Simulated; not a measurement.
**TiSi: a scan of the volume**

The task, for TiSi: follow energy and moments against volume.

Program: an electronic-structure code. Level of theory: DFT PBE, scalar-relativistic, plane waves, PAW. These are calculated values, not measurements.

**1. The system as given**

The structure is cubic, space group F-43m (No. 216). The conventional cell has a = 5.791 Å, b = 5.791 Å, c = 5.791 Å, α = 90.00°, β = 90.00°, γ = 90.00°. Around Ti (site symmetry -43m) lie 4 Si at 2.51 Å. Si (site symmetry -43m) has 4 Ti at 2.51 Å as nearest neighbours.

Coordinates:

```xyz
2
Lattice="0.0000 2.8957 2.8957 2.8957 0.0000 2.8957 2.8957 2.8957 0.0000" Properties=species:S:1:pos:R:3 pbc="T T T"
Ti    0.0000    0.0000    0.0000
Si    1.4478    1.4478    1.4478
```

This cell was relaxed beforehand with the same method: volume 24.28 Å³/atom, gap on the mesh 0.16 eV.

This is a hypothetical structure, made by putting the elements on a prototype's sites.

**2. V/V0 = 1.06, start: large parallel starting moments**

input.yaml reads:

```yaml
crystal:
  lattice:
    - [0.0, 2.9524856394, 2.9524856394]
    - [2.9524856394, 0.0, 2.9524856394]
    - [2.9524856394, 2.9524856394, 0.0]
  atoms:
    - { symbol: Ti, position: [0.0, 0.0, 0.0], spin: 2.5 }
    - { symbol: Si, position: [0.25, 0.25, 0.25] }
basis:
  ecutwfc: 420
kpoints:
  mp_grid: { grid: [10, 10, 10] }
hamiltonian:
  xc: pbe
scf:
  occupations: { method: gaussian, width: 0.01 }
  lower_state_search: "off"
output:
  forces: true
  stress: true
  eigenvalues: true
  populations: true
  write_density: true
  write_potential: true
  elf: true
  volumetric_format: npy
magnetization:
  spin_polarized: true
```

On the command line:

```console
dft run input.yaml --threads 1 --pin off --max-ram 2560MiB --backend cpu --events-out ev --progress --plain --runs-dir out
```

The program printed, cut to the lines that bear on the results:

```text
Warning: RAYON_NUM_THREADS=1 ignored (pool sized by the plan → 1); use --threads N
[...]
Pseudopotentials: kind: paw
Pseudopotential: Ti, paw, valence charge 12, recommended cutoff 420 eV (normal), Ti.paw
Pseudopotential: Si, paw, valence charge 4, recommended cutoff 420 eV (normal), Si.paw
Functional definition: PBE
[...]
Crystal: 2 atoms, lattice volume = 51.475 Å³
Basis set: ecut = 420 eV, 965 PW (Γ), exchange–correlation on 60×60×60 points (8 copies of the dense FFT grid, shifted against one another)
Bands: 14, of which v1, the nominal top of the filled ones, is band 8 counted from 1 (7 counted from 0)
Symmetry: 24 space group operations
Space group: F-43m (ITA 216), of the structure as read, at distance tolerance 3.7e-5 Å
Magnetic group: BNS 216.74 (UNI 1576), of the structure as read, at distance tolerance 3.7e-5 Å
k-points: 47 of 1000 (time reversal used)
[...]
Starting moments: Σ|m| = 2.5 μB on 1 of 2 sites
[...]
SCF iter   1: F=—  HF=-3133.629800 eV  |F-HF|=—  |Δ(HF+E_count)|=         —  Δρ=1.03e-1 (↑1.03e-1 ↓6.64e-2)  dr2=2.63e0  dr2_m=3.16e0  M=0.084 μB ∫|m|=0.632 μB  β_m=0.30  ethr=3.10e-3  ⟨swp⟩=5.9  Hψ=7762  notcnv=0
[...]
spin=Collinear: Kerker preconditioning applied to the charge; magnetization (m = ρ↑ − ρ↓) channel mixes plain (no charge-response kernel on spin).
[...]
spin-set hold released at iteration 9 (site moments contracting): the magnetisation degrees of freedom join the quasi-Newton model from the next iteration; the mixer history was flushed
[...]
SCF iter  17: F=-3134.245891 eV  HF=-3134.245891 eV  |F-HF|=2.82e-11  |Δ(HF+E_count)|=   1.17e-9  Δρ=1.56e-7 (↑8.63e-8 ↓1.56e-7)  dr2=2.14e-11  dr2_m=4.71e-12  M=0.000 μB ∫|m|=0.000 μB  ethr=1.07e-12  ⟨swp⟩=4.0  Hψ=5422  notcnv=0
WARN: the starting moments were not kept: the SCF closed with an absolute magnetisation of 5.0e-6 μB, where they sum to 2.5 μB in size (1 site). That is at most 0.1 of that sum. Measured as dr2_m measures the in/out step, that magnetisation stands 2.3e-12 eV from none, at or under the [...]
SCF converged after 17 iterations
Magnetization: 0.0000 μB (8.0000 up, 8.0000 down)
Absolute magnetization: 0.0000 μB (∫|ρ↑−ρ↓|, with the PAW one-centre terms)
Spin contamination: 0.0000 ħ² per cell (⟨S²⟩ above its minimum at these occupations)
Per-site moments (μB) at R_I (Å): [(1.079184362047568e-6, 1.054732621812021), (7.383384175553319e-7, 1.054732621812021)]
Free energy (F): -3134.245891 eV
[...]
E sigma→0 (E₀):  -3134.245891 eV
Fermi energy:    5.422817 eV
[...]
--- Forces (eV/Å), atoms counted from 1 ---
  atom   1  Ti     0.00000000    -0.00000000    -0.00000000
  atom   2  Si     0.00000000    -0.00000000    -0.00000000
[...]
--- Stress (GPa, compression-positive) ---
       -3.210809      -0.000000      -0.000000
       -0.000000      -3.210809       0.000000
       -0.000000       0.000000      -3.210809
  P = ⅓ Tr σ = -3.2108 GPa (-32.108 kbar)
--- Band table (eV; the first three rows and the last of 94) ---
  k-point 0 ↑: bands = ["-51.6684", "-27.9111", "-27.9111", "-27.9111", "-2.3360", "4.4532", "4.4532", "4.4532", "6.3745", "6.3745", "10.6404", "11.1107", "11.1107", "11.1107"]
[...]
--- Löwdin populations: 2 sites ---
  site symbol       q [e]    m [muB]
     0     Ti     11.1654     0.0000
     1     Si      4.7748    -0.0000
  spilling = 0.003738 (of n_electrons = 16.000000)
```

It took 7.6 s on 1 thread of Intel Xeon 6975P-C (Granite Rapids), shared host; peak memory 0.42 GiB.

By site:

| atom | Löwdin electrons |
| --- | --- |
| Ti1 | 11.17 |
| Si2 | 4.77 |

The maps below are laid out on this run's own conventional cell (a, b, c = 5.905, 5.905, 5.905 Å).

Density in a lattice plane of the grid's cell (edges 5.90 and 5.90 Å, at 0.000 of the third edge), which holds Ti.

Values in e/Å³, 12 rows by 12 columns:
```
 5.39  2.26  0.22  0.10  0.06  0.04  0.03  0.04  0.06  0.10  0.22  2.26
 0.28  0.22  0.16  0.13  0.09  0.06  0.05  0.06  0.09  0.13  0.16  0.22
 0.08  0.10  0.13  0.14  0.13  0.10  0.08  0.10  0.13  0.14  0.13  0.10
 0.05  0.06  0.09  0.13  0.16  0.22  0.28  0.22  0.16  0.13  0.09  0.06
 0.03  0.04  0.06  0.10  0.22  2.26  5.39  2.27  0.22  0.10  0.06  0.04
 0.02  0.03  0.05  0.08  0.28  5.39 10.21  5.39  0.28  0.08  0.05  0.03
 0.03  0.04  0.06  0.10  0.22  2.26  5.39  2.26  0.22  0.10  0.06  0.04
 0.05  0.06  0.09  0.13  0.16  0.22  0.28  0.22  0.16  0.13  0.09  0.06
 0.08  0.10  0.13  0.14  0.13  0.10  0.08  0.10  0.13  0.14  0.13  0.10
 0.28  0.22  0.16  0.13  0.09  0.06  0.05  0.06  0.09  0.13  0.16  0.22
 5.39  2.27  0.22  0.10  0.06  0.04  0.03  0.04  0.06  0.10  0.22  2.26
10.21  5.39  0.28  0.08  0.05  0.03  0.02  0.03  0.05  0.08  0.28  5.39
```
Columns run along the first of these edges and rows up along the second, over one cell in 12 and 12 even steps from the bottom left corner. Atoms in the plane (fractional): Ti at (0.00, 0.00), Ti at (0.50, 0.50).

ELF in the same plane.

Ten even steps from '0' (0.00) to '9' (0.72):
```
368511122110001122111586
886312444211011244421368
222236776431113467763222
001479998642124689997410
113689998631113689998631
124689997410001479998642
113467763222222236776431
011244421368886312444211
001122111586368511122110
000111101572027510111100
001122111586368511122110
011244421368886312444211
113467763222222236776431
124689997410001479998642
113689998631113689998631
001479998642124689997410
222236776431113467763222
886312444211011244421368
368511122110001122111586
027510111100000111101572
```
Columns run along the first of these edges and rows up along the second, over one cell in 24 and 20 even steps from the bottom left corner. Atoms in the plane (fractional): Ti at (0.00, 0.00), Ti at (0.50, 0.50).

Both are smooth fields of the valence electrons: close to the nuclei they are not physical.

Outside the cores ELF peaks at 0.87 on the Si–Ti line, 1.0 Å from Si.

Read-out: -1567.1229 eV/atom at zero smearing, pressure -3.21 GPa and a gap of 0.24 eV on the mesh. The moments have vanished. The log warns that the starting moments were lost.

**3. V/V0 = 1.12, start: large parallel starting moments**

input.yaml, as its differences from that of step 2:

```diff
@@ -2,5 +2,5 @@
   lattice:
-    - [0.0, 2.9524856394, 2.9524856394]
-    - [2.9524856394, 0.0, 2.9524856394]
-    - [2.9524856394, 2.9524856394, 0.0]
+    - [0.0, 3.0071736901, 3.0071736901]
+    - [3.0071736901, 0.0, 3.0071736901]
+    - [3.0071736901, 3.0071736901, 0.0]
   atoms:
```

On the command line:

```console
dft run input.yaml --threads 1 --pin off --max-ram 2560MiB --backend cpu --events-out ev --progress --plain --runs-dir out
```

The program printed, cut to the lines that bear on the results:

```text
Warning: RAYON_NUM_THREADS=1 ignored (pool sized by the plan → 1); use --threads N
[...]
[... 4 set-up lines as earlier in the session ...]
[...]
Crystal: 2 atoms, lattice volume = 54.388 Å³
Basis set: ecut = 420 eV, 1067 PW (Γ), exchange–correlation on 60×60×60 points (8 copies of the dense FFT grid, shifted against one another)
Bands: 14, of which v1, the nominal top of the filled ones, is band 8 counted from 1 (7 counted from 0)
[... 1 set-up line as earlier in the session ...]
Space group: F-43m (ITA 216), of the structure as read, at distance tolerance 3.8e-5 Å
Magnetic group: BNS 216.74 (UNI 1576), of the structure as read, at distance tolerance 3.8e-5 Å
k-points: 47 of 1000 (time reversal used)
[...]
Starting moments: Σ|m| = 2.5 μB on 1 of 2 sites
[...]
WARN: the starting moments were not kept: the SCF closed with an absolute magnetisation of 8.0e-6 μB, where they sum to 2.5 μB in size (1 site). That is at most 0.1 of that sum. Measured as dr2_m measures the in/out step, that magnetisation stands 6.6e-12 eV from none, at or under the [...]
Magnetization: 0.0000 μB (8.0000 up, 8.0000 down)
Absolute magnetization: 0.0000 μB (∫|ρ↑−ρ↓|, with the PAW one-centre terms)
Spin contamination: 0.0000 ħ² per cell (⟨S²⟩ above its minimum at these occupations)
Per-site moments (μB) at R_I (Å): [(2.431649261742576e-6, 1.0742691338027521), (6.990332241135248e-7, 1.0742691338027521)]
Free energy (F): -3134.163992 eV
[...]
E sigma→0 (E₀):  -3134.163992 eV
Fermi energy:    4.944693 eV
[...]
--- Forces (eV/Å), atoms counted from 1 ---
  atom   1  Ti     0.00000000    -0.00000000    -0.00000000
  atom   2  Si     0.00000000    -0.00000000     0.00000000
[...]
--- Stress (GPa, compression-positive) ---
       -5.681260      -0.000000      -0.000000
        0.000000      -5.681260       0.000000
       -0.000000       0.000000      -5.681260
  P = ⅓ Tr σ = -5.6813 GPa (-56.813 kbar)
--- Band table (eV; the first three rows and the last of 94) ---
  k-point 0 ↑: bands = ["-52.2564", "-28.4908", "-28.4908", "-28.4908", "-2.6444", "4.0233", "4.0233", "4.0233", "5.8506", "5.8506", "9.8384", "10.2954", "10.2954", "10.2954"]
[...]
--- Löwdin populations: 2 sites ---
  site symbol       q [e]    m [muB]
     0     Ti     11.1462     0.0000
     1     Si      4.7932    -0.0000
  spilling = 0.003787 (of n_electrons = 16.000000)
```

It took 8.7 s on 1 thread of Intel Xeon 6975P-C (Granite Rapids), shared host; peak memory 0.43 GiB.

Per atom:

| atom | Löwdin electrons |
| --- | --- |
| Ti1 | 11.15 |
| Si2 | 4.79 |

The maps below are laid out on this run's own conventional cell (a, b, c = 6.014, 6.014, 6.014 Å).

Density in a lattice plane of the grid's cell (edges 6.01 and 6.01 Å, at 0.000 of the third edge), which holds Ti.

Values in e/Å³, 12 rows by 12 columns:
```
 5.19  2.06  0.21  0.09  0.06  0.03  0.03  0.03  0.06  0.09  0.21  2.06
 0.28  0.21  0.15  0.12  0.08  0.06  0.04  0.06  0.08  0.12  0.15  0.21
 0.07  0.09  0.12  0.13  0.12  0.09  0.07  0.09  0.12  0.13  0.12  0.09
 0.04  0.06  0.08  0.12  0.15  0.21  0.28  0.21  0.15  0.12  0.08  0.06
 0.03  0.03  0.06  0.09  0.21  2.06  5.19  2.06  0.21  0.09  0.06  0.03
 0.02  0.03  0.04  0.07  0.28  5.19 10.20  5.19  0.28  0.07  0.04  0.03
 0.03  0.03  0.06  0.09  0.21  2.06  5.19  2.06  0.21  0.09  0.06  0.03
 0.04  0.06  0.08  0.12  0.15  0.21  0.28  0.21  0.15  0.12  0.08  0.06
 0.07  0.09  0.12  0.13  0.12  0.09  0.07  0.09  0.12  0.13  0.12  0.09
 0.28  0.21  0.15  0.12  0.08  0.06  0.04  0.06  0.08  0.12  0.15  0.21
 5.19  2.06  0.21  0.09  0.06  0.03  0.03  0.03  0.06  0.09  0.21  2.06
10.20  5.19  0.28  0.07  0.04  0.03  0.02  0.03  0.04  0.07  0.28  5.19
```
Columns run along the first of these edges and rows up along the second, over one cell in 12 and 12 even steps from the bottom left corner. Atoms in the plane (fractional): Ti at (0.00, 0.00), Ti at (0.50, 0.50).

ELF in the same plane.

Ten even steps from ' ' (0.00) to '@' (0.71):
```
==**%%++......::::..          ..::::......++%%**
####**::..--======::....  ....::======--..::**##
::::..::==**%%##**==::......::==**##%%**==::..::
    ..==##@@@@@@%%**--::..::--**%%@@@@@@##==..  
....--**%%@@@@@@%%**--......--**%%@@@@@@%%**--..
..::--**%%@@@@@@##==..      ..==##@@@@@@%%**--::
....::==**##%%**==::..::::::..::==**%%##**==::..
  ....::======--..::**######**::..--======::....
      ..::::......++%%**==**%%++......::::..    
      ........  ..++##::  ::##++..  ........    
      ..::::......++%%**==**%%++......::::..    
  ....::======--..::**######**::..--======::....
....::==**##%%**==::..::::::..::==**%%##**==::..
..::--**%%@@@@@@##==..      ..==##@@@@@@%%**--::
....--**%%@@@@@@%%**--......--**%%@@@@@@%%**--..
    ..==##@@@@@@%%**--::..::--**%%@@@@@@##==..  
::::..::==**%%##**==::......::==**##%%**==::..::
####**::..--======::....  ....::======--..::**##
==**%%++......::::..          ..::::......++%%**
  ::##++..  ........          ........  ..++##::
```
Columns run along the first of these edges and rows up along the second, over one cell in 24 and 20 even steps from the bottom left corner. Atoms in the plane (fractional): Ti at (0.00, 0.00), Ti at (0.50, 0.50).

Both are smooth fields of the valence electrons: close to the nuclei they are not physical.

Maxima of ELF outside the ion cores: 0.88 on the Si–Ti line, 1.0 Å from Si.

This run gives -1567.0820 eV/atom at zero smearing, pressure -5.68 GPa and a gap of 0.29 eV on the mesh. The moments have vanished. The log warns that the starting moments were lost.

**4. V/V0 = 1.2, start: large parallel starting moments**

input.yaml, as its differences from that of step 3:

```diff
@@ -2,5 +2,5 @@
   lattice:
-    - [0.0, 3.0071736901, 3.0071736901]
-    - [3.0071736901, 0.0, 3.0071736901]
-    - [3.0071736901, 3.0071736901, 0.0]
+    - [0.0, 3.0771329039, 3.0771329039]
+    - [3.0771329039, 0.0, 3.0771329039]
+    - [3.0771329039, 3.0771329039, 0.0]
   atoms:
@@ -22,6 +22,2 @@
   populations: true
-  write_density: true
-  write_potential: true
-  elf: true
-  volumetric_format: npy
 magnetization:
```

On the command line:

```console
dft run input.yaml --threads 1 --pin off --max-ram 2560MiB --backend cpu --events-out ev --progress --plain --runs-dir out
```

The program printed, cut to the lines that bear on the results:

```text
Warning: RAYON_NUM_THREADS=1 ignored (pool sized by the plan → 1); use --threads N
[...]
[... 4 set-up lines as earlier in the session ...]
[...]
Crystal: 2 atoms, lattice volume = 58.273 Å³
Basis set: ecut = 420 eV, 1139 PW (Γ), exchange–correlation on 60×60×60 points (8 copies of the dense FFT grid, shifted against one another)
Bands: 14, of which v1, the nominal top of the filled ones, is band 8 counted from 1 (7 counted from 0)
[... 1 set-up line as earlier in the session ...]
Space group: F-43m (ITA 216), of the structure as read, at distance tolerance 3.9e-5 Å
Magnetic group: BNS 216.74 (UNI 1576), of the structure as read, at distance tolerance 3.9e-5 Å
k-points: 47 of 1000 (time reversal used)
[...]
Starting moments: Σ|m| = 2.5 μB on 1 of 2 sites
[...]
WARN: the starting moments were not kept: the SCF closed with an absolute magnetisation of 2.3e-6 μB, where they sum to 2.5 μB in size (1 site). That is at most 0.1 of that sum. Measured as dr2_m measures the in/out step, that magnetisation stands 8.1e-13 eV from none, at or under the [...]
Magnetization: 0.0000 μB (8.0000 up, 8.0000 down)
Absolute magnetization: 0.0000 μB (∫|ρ↑−ρ↓|, with the PAW one-centre terms)
Spin contamination: 0.0000 ħ² per cell (⟨S²⟩ above its minimum at these occupations)
Per-site moments (μB) at R_I (Å): [(8.900856183044168e-7, 1.0992610470593316), (-1.6349519820846841e-7, 1.0992610470593316)]
Free energy (F): -3133.995646 eV
[...]
E sigma→0 (E₀):  -3133.995646 eV
Fermi energy:    4.384680 eV
[...]
--- Forces (eV/Å), atoms counted from 1 ---
  atom   1  Ti     0.00000000    -0.00000000     0.00000000
  atom   2  Si     0.00000000    -0.00000000    -0.00000000
[...]
--- Stress (GPa, compression-positive) ---
       -8.050468      -0.000000      -0.000000
        0.000000      -8.050468       0.000000
       -0.000000       0.000000      -8.050468
  P = ⅓ Tr σ = -8.0505 GPa (-80.505 kbar)
--- Band table (eV; the first three rows and the last of 94) ---
  k-point 0 ↑: bands = ["-52.9510", "-29.1769", "-29.1769", "-29.1769", "-3.0090", "3.5140", "3.5140", "3.5140", "5.2273", "5.2273", "8.8770", "9.3238", "9.3238", "9.3238"]
[...]
--- Löwdin populations: 2 sites ---
  site symbol       q [e]    m [muB]
     0     Ti     11.1282     0.0000
     1     Si      4.8095    -0.0000
  spilling = 0.003892 (of n_electrons = 16.000000)
```

Run time: 8.9 s. Hardware: 1 thread of Intel Xeon 6975P-C (Granite Rapids), shared host; peak memory 0.44 GiB.

Read-out: -1566.9978 eV/atom at zero smearing, pressure -8.05 GPa and a gap of 0.35 eV on the mesh. The moments have vanished. The log warns that the starting moments were lost.

**5. V/V0 = 1.3, start: large parallel starting moments**

input.yaml, as its differences from that of step 4:

```diff
@@ -2,5 +2,5 @@
   lattice:
-    - [0.0, 3.0771329039, 3.0771329039]
-    - [3.0771329039, 0.0, 3.0771329039]
-    - [3.0771329039, 3.0771329039, 0.0]
+    - [0.0, 3.1603386534, 3.1603386534]
+    - [3.1603386534, 0.0, 3.1603386534]
+    - [3.1603386534, 3.1603386534, 0.0]
   atoms:
```

On the command line:

```console
dft run input.yaml --threads 1 --pin off --max-ram 2560MiB --backend cpu --events-out ev --progress --plain --runs-dir out
```

The program printed, cut to the lines that bear on the results:

```text
Warning: RAYON_NUM_THREADS=1 ignored (pool sized by the plan → 1); use --threads N
[...]
[... 4 set-up lines as earlier in the session ...]
[...]
Crystal: 2 atoms, lattice volume = 63.129 Å³
Basis set: ecut = 420 eV, 1243 PW (Γ), exchange–correlation on 60×60×60 points (8 copies of the dense FFT grid, shifted against one another)
Bands: 14, of which v1, the nominal top of the filled ones, is band 8 counted from 1 (7 counted from 0)
[... 1 set-up line as earlier in the session ...]
Space group: F-43m (ITA 216), of the structure as read, at distance tolerance 4.0e-5 Å
Magnetic group: BNS 216.74 (UNI 1576), of the structure as read, at distance tolerance 4.0e-5 Å
k-points: 47 of 1000 (time reversal used)
[...]
Starting moments: Σ|m| = 2.5 μB on 1 of 2 sites
[...]
WARN: the starting moments were not kept: the SCF closed with an absolute magnetisation of 4.7e-6 μB, where they sum to 2.5 μB in size (1 site). That is at most 0.1 of that sum. Measured as dr2_m measures the in/out step, that magnetisation stands 1.9e-12 eV from none, at or under the [...]
Magnetization: 0.0000 μB (8.0000 up, 8.0000 down)
Absolute magnetization: 0.0000 μB (∫|ρ↑−ρ↓|, with the PAW one-centre terms)
Spin contamination: 0.0000 ħ² per cell (⟨S²⟩ above its minimum at these occupations)
Per-site moments (μB) at R_I (Å): [(-9.5566686810528e-7, 1.1289850928426006), (-6.709973741756281e-7, 1.1289850928426006)]
Free energy (F): -3133.720574 eV
[...]
E sigma→0 (E₀):  -3133.720574 eV
Fermi energy:    3.783521 eV
[...]
--- Forces (eV/Å), atoms counted from 1 ---
  atom   1  Ti     0.00000000    -0.00000000     0.00000000
  atom   2  Si     0.00000000     0.00000000    -0.00000000
[...]
--- Stress (GPa, compression-positive) ---
       -9.933630       0.000000      -0.000000
        0.000000      -9.933630       0.000000
       -0.000000       0.000000      -9.933630
  P = ⅓ Tr σ = -9.9336 GPa (-99.336 kbar)
--- Band table (eV; the first three rows and the last of 94) ---
  k-point 0 ↑: bands = ["-53.6996", "-29.9183", "-29.9183", "-29.9183", "-3.4042", "2.9625", "2.9625", "2.9625", "4.5490", "4.5490", "7.8201", "8.2685", "8.2685", "8.2685"]
[...]
--- Löwdin populations: 2 sites ---
  site symbol       q [e]    m [muB]
     0     Ti     11.1146    -0.0000
     1     Si      4.8206     0.0000
  spilling = 0.004048 (of n_electrons = 16.000000)
```

Wall time 9.1 s (1 thread of Intel Xeon 6975P-C (Granite Rapids), shared host); peak memory 0.44 GiB.

This run gives -1566.8603 eV/atom at zero smearing, pressure -9.93 GPa and a gap of 0.41 eV on the mesh. The moments have vanished. The log warns that the starting moments were lost.

**6. What the volume changes**

The cell is scaled evenly at fixed fractional positions; V0 is the volume of the base cell. Start: large parallel starting moments.

| V/V0 | energy above the lowest (meV/atom) | pressure (GPa) |
| --- | --- | --- |
| 1.06 | 0.00 | -3.2 |
| 1.12 | 40.9 | -5.7 |
| 1.20 | 125 | -8.1 |
| 1.30 | 263 | -9.9 |

**7. What came out**

| quantity | value |
| --- | --- |
| lowest point, start “large parallel starting moments” | V/V0 = 1.06 |

What this shows: For the start “large parallel starting moments” the lowest point lies at V/V0 = 1.06, the smallest volume tried; all points are expanded cells, and the minimum lies below them. From this start no run keeps a moment; that shows where this start leads, and other orders were not tried at these volumes.
